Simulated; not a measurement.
Computed with DFT PBE, scalar-relativistic, plane waves, PAW. Cutoff 420 eV, Γ-centred meshes of about 0.25 Å⁻¹ or finer for metals and 0.3 Å⁻¹ for insulators (2π included), Gaussian smearing. No spin polarisation.

These are static total energies at zero pressure.

Compare these two cells of Hg₃GeO, each relaxed at this level.

A.

Space group P6/mmm (No. 191). a = 6.235 Å, b = 6.235 Å, c = 3.760 Å, α = 90.00°, β = 90.00°, γ = 120.00°
```
atom  site  symmetry       x       y       z
  Ge    1b     6/mmm  0.0000  0.0000  0.5000
  Hg    3g       mmm  0.5000  0.0000  0.5000
   O    1a     6/mmm  0.0000  0.0000  0.0000
```

B.

Space group P4/mmm (No. 123). a = 3.141 Å, b = 3.141 Å, c = 11.006 Å, α = 90.00°, β = 90.00°, γ = 90.00°
```json
{"atom": "Ge", "site": "1b", "symmetry": "4/mmm", "x": "0.0000", "y": "0.0000", "z": "0.5000"}
{"atom": "Hg", "site": "2g", "symmetry": "4mm", "x": "0.0000", "y": "0.0000", "z": "0.7618"}
{"atom": "Hg", "site": "1c", "symmetry": "4/mmm", "x": "0.5000", "y": "0.5000", "z": "0.0000"}
{"atom": "O", "site": "1d", "symmetry": "4/mmm", "x": "0.5000", "y": "0.5000", "z": "0.5000"}
```

**Question.** Which is lower in energy, and by how much?

**Answer.** B is lower, by 75 meV/atom. A has space group P6/mmm (No. 191), 25.3 Å³/atom and no gap on its mesh; B has space group P4/mmm (No. 123), 21.7 Å³/atom and no gap. Counting Ge or Hg atoms around O (for each partner element, those within 1.25 times its shortest distance or 1.15 times the sum of covalent radii, where it is the nearest in units of that sum or under 1.3; the shortest distance is added where it is long for a bond), A has O 2 and B has O 4 from 2.2 Å. Both come from trial cells of a structure search.

No dispersion correction is applied, so the spacing and binding between layers, chains or molecules are poorly described (P4/mmm), and this can change margins and order among such cells. Spin–orbit coupling, which can matter for Hg, is left out. B has imaginary phonons (to 314i cm⁻¹), so it is a saddle point at this level. Other cells relaxed within their symmetry can be saddle points.

Wall time of the runs, where recorded: PBE cell relaxation (2 runs, 5 atoms), 61 s to 2.1 min each on one thread; PBE phonon run, 9 min on 3 threads. They ran on Intel Xeon at 2.7 GHz. Launch command of the longest: `dft run input.yaml --threads 3 --pin off --max-ram 7680MiB --backend cpu --events-out ev --progress --plain --runs-dir out`. This isn't a like-for-like benchmark. The hosts were shared with other jobs. The program was a development build.
